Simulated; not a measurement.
An input:

```yaml
crystal:
  lattice:
    - [0.0, 2.5948982934, 2.5948982934]
    - [2.5948982934, 0.0, 2.5948982934]
    - [2.5948982934, 2.5948982934, 0.0]
  atoms:
    - { symbol: Ni, position: [0.125, 0.125, 0.125], spin: 0.825 }
    - { symbol: Ni, position: [0.875, 0.875, 0.875], spin: 0.825 }
hamiltonian:
  xc: blyp
  pseudopotentials:
    kind: paw
    paw:
      Ni: "pseudopotentials/Ni.paw"
basis:
  ecutwfc: 420
  fft_grid_basis: typed
kpoints:
  mp_grid: { grid: [17, 17, 17], shift: [0, 0, 0] }
magnetization:
  spin_polarized: true
scf:
  occupations: { method: fermi_dirac, width: 0.05 }
```

Output

```
Engine: dft, x86_64-unknown-linux-gnu
Pseudopotentials: kind: paw
Pseudopotential: Ni, paw, valence charge 18, recommended cutoff 420 eV (normal) 
Functional definition: BLYP
  parameter beta = 0.0042
  parameter a = 0.04918
  parameter b = 0.132
  parameter c = 0.2533
  parameter d = 0.349
  exchange = b88_x(beta = beta)
  correlation = lyp_c(a = a, b = b, c = c, d = d)
Crystal: 2 atoms, lattice volume = 34.945 Å³
Basis set: ecut = 420 eV, 701 PW (Γ), exchange–correlation on 50×50×50 points (8 copies of the dense FFT grid, shifted against one another)
Bands: 23, of which v1, the nominal top of the filled ones, is band 18 counted from 1 (17 counted from 0)
Symmetry: 48 space group operations
Space group: Fd-3m (ITA 227), of the structure as read, at distance tolerance 3.3e-5 Å
Magnetic group: BNS 227.128 (UNI 1630), of the structure as read, at distance tolerance 3.3e-5 Å
k-points: 165 of 4913
Non-local potential: Ni, projectors of the file, l = 0: 3, l = 1: 2, l = 2: 3, l = 3: 1
PAW form: soft (Blöchl's): semilocal exchange-correlation on the pseudo side does not see the compensation charge
PAW frozen core: Ni, regenerated for the run's functional, and the local potential with it (the file was generated under x = pbe(κ = 0.804, μ = 0.2195149727645171), c = pbe(β = 0.06672455060314922))
PAW one-centre angular grid: Ni, 590 points (default); XC on 64 Gauss nodes
Initial density: superposition of atomic densities (chi_scale 0.1, normalization cell)
Starting moments: Σ|m| = 1.65 μB on 2 of 2 sites
Initial wavefunctions: pseudopotential atomic-orbital guess
Functional: x = b88, c = lyp
iter 1 solved again at ethr=8.27e-4 eV; its pass at ethr=3.10e-3 eV (dr2=2.98e-1 eV) is discarded
SCF iter   1: F=—  HF=-11692.333122 eV  |F-HF|=—  |Δ(HF+E_count)|=         —  Δρ=4.40e-2 (↑4.40e-2 ↓3.39e-2)  dr2=2.99e-1  dr2_m=4.24e-1  M=1.944 μB ∫|m|=2.054 μB  β_m=0.30  ethr=8.27e-4  ⟨swp⟩=1.0  Hψ=39897  notcnv=0
Mixer restart at iter 1: flushing history
spin=Collinear: Kerker preconditioning applied to the charge; magnetization (m = ρ↑ − ρ↓) channel mixes plain (no charge-response kernel on spin).
SCF iter   2: F=—  HF=-11693.188956 eV  |F-HF|=—  |Δ(HF+E_count)|=   8.56e-1  Δρ=3.38e-2 (↑3.38e-2 ↓1.34e-2)  dr2=4.54e-1  dr2_m=1.10e-1  M=1.809 μB ∫|m|=1.938 μB  β_m=0.57  ethr=8.27e-4  ⟨swp⟩=2.0  Hψ=8907  notcnv=0
SCF iter   3: F=—  HF=-11694.496263 eV  |F-HF|=—  |Δ(HF+E_count)|=    1.31e0  Δρ=1.23e-2 (↑1.06e-2 ↓1.23e-2)  dr2=2.66e-1  dr2_m=1.35e-3  M=1.661 μB ∫|m|=1.817 μB  β_m=0.78  ethr=8.27e-4  ⟨swp⟩=3.0  Hψ=13323  notcnv=0
SCF iter   4: F=—  HF=-11694.901876 eV  |F-HF|=—  |Δ(HF+E_count)|=   4.06e-1  Δρ=3.38e-2 (↑2.08e-2 ↓3.38e-2)  dr2=7.63e-1  dr2_m=1.53e-2  M=1.527 μB ∫|m|=1.689 μB  β_m=0.61  ethr=7.38e-4  ⟨swp⟩=2.0  Hψ=14427  notcnv=0  recentre
SCF iter   5: F=—  HF=-11694.857937 eV  |F-HF|=—  |Δ(HF+E_count)|=   4.39e-2  Δρ=8.11e-3 (↑5.08e-3 ↓8.11e-3)  dr2=3.06e-2  dr2_m=1.06e-3  M=1.596 μB ∫|m|=1.763 μB  β_m=0.83  ethr=7.38e-4  ⟨swp⟩=4.0  Hψ=16308  notcnv=0
SCF iter   6: F=—  HF=-11694.848852 eV  |F-HF|=—  |Δ(HF+E_count)|=   9.09e-3  Δρ=2.70e-3 (↑1.54e-3 ↓2.70e-3)  dr2=4.76e-3  dr2_m=4.17e-4  M=1.581 μB ∫|m|=1.752 μB  β_m=0.91  ethr=8.50e-5  ⟨swp⟩=3.0  Hψ=14735  notcnv=0  defer=2
SCF iter   7: F=—  HF=-11694.848116 eV  |F-HF|=—  |Δ(HF+E_count)|=   7.36e-4  Δρ=2.13e-3 (↑5.83e-4 ↓2.13e-3)  dr2=1.29e-3  dr2_m=2.52e-4  M=1.580 μB ∫|m|=1.753 μB  β_m=0.96  ethr=1.32e-5  ⟨swp⟩=2.0  Hψ=12459  notcnv=0  defer=2
SCF iter   8: F=—  HF=-11694.848417 eV  |F-HF|=—  |Δ(HF+E_count)|=   3.01e-4  Δρ=4.08e-4 (↑8.12e-5 ↓4.08e-4)  dr2=3.99e-5  dr2_m=1.30e-5  M=1.581 μB ∫|m|=1.755 μB  β_m=0.98  ethr=3.58e-6  ⟨swp⟩=2.0  Hψ=11773  notcnv=0  defer=2
SCF iter   9: F=—  HF=-11694.848427 eV  |F-HF|=—  |Δ(HF+E_count)|=   9.63e-6  Δρ=1.25e-5 (↑1.21e-5 ↓1.25e-5)  dr2=1.28e-7  dr2_m=4.96e-9  M=1.581 μB ∫|m|=1.755 μB  β_m=0.99  ethr=1.11e-7  ⟨swp⟩=2.0  Hψ=10861  notcnv=0  defer=2
SCF iter  10: F=—  HF=-11694.848427 eV  |F-HF|=—  |Δ(HF+E_count)|=   5.75e-7  Δρ=1.66e-5 (↑5.58e-6 ↓1.66e-5)  dr2=1.01e-7  dr2_m=1.12e-8  M=1.581 μB ∫|m|=1.755 μB  β_m=0.99  ethr=3.55e-10  ⟨swp⟩=2.1  Hψ=13413  notcnv=0  defer=2
SCF iter  11: F=—  HF=-11694.848427 eV  |F-HF|=—  |Δ(HF+E_count)|=   2.30e-8  Δρ=1.70e-6 (↑1.12e-6 ↓1.70e-6)  dr2=1.66e-9  dr2_m=3.64e-11  M=1.581 μB ∫|m|=1.755 μB  β_m=1.00  ethr=2.80e-10  ⟨swp⟩=2.0  Hψ=10904  notcnv=0  defer=2
SCF iter  12: F=-11694.848427 eV  HF=-11694.848427 eV  |F-HF|=2.02e-10  |Δ(HF+E_count)|=   1.03e-9  Δρ=9.14e-7 (↑2.55e-7 ↓9.14e-7)  dr2=3.01e-10  dr2_m=3.89e-11  M=1.581 μB ∫|m|=1.755 μB  ethr=4.61e-12  ⟨swp⟩=1.8  Hψ=20587  notcnv=0
SCF 1 converged in 12 iterations: F = -11694.848427 eV  dr2 = 3.01e-10
SCF converged after 12 iterations
Magnetization: 1.5811 μB (18.7906 up, 17.2094 down)
Absolute magnetization: 1.7568 μB (∫|ρ↑−ρ↓|, with the PAW one-centre terms)
Spin contamination: 0.0210 ħ² per cell (⟨S²⟩ above its minimum at these occupations)
Per-site moments (μB) at R_I (Å): [(0.8238070892606318, 0.9269897349575303), (0.8238070892606323, 0.9269897349575303)]
Free energy (F): -11694.848427 eV
Harris-Foulkes:  -11694.848427 eV  (|F-HF|=2.02e-10)
Internal energy: -11694.816120 eV  (E = F + TS)
E sigma→0 (E₀):  -11694.832274 eV
Entropy (-TS):   -0.032307 eV (-16.154 meV/atom)
Fermi energy:    10.068319 eV
--- Per-component energies (eV) ---
  E_band       = -852.315110
  E_kinetic    = 563.664832
  E_local      = -9051.434695  (includes V_loc(G=0)·N_el)
  E_nonlocal   = 1267.887452
  E_hartree    = 3817.548157
  E_xc         = -163.349081
  E_vxc        = -209.692862  (∫ρ·V_xc dr)
  E_paw        = -3286.557113  (= ΣΔE_a)
  E_vpaw       = -1057.834720  (= ΣTr[D̂ρ^β])
  E_aug_tail   = 0.000708  (compensation charges beyond the density's cutoff)
  E_ewald      = -4842.584055
  E_core_change = 0.007674  (= ΣΔE_core)
  E_smearing   = -0.032307  (= −TS)
  E_closure    = -0.000000  (closes the sum)
  Σ components = -11694.848427   (vs F -11694.848427, Δ=0.00e0)
```

The run behind this (2 atoms in its input) took 5.6 s (wall time) on 2 threads (processor not recorded). The program was a development build.
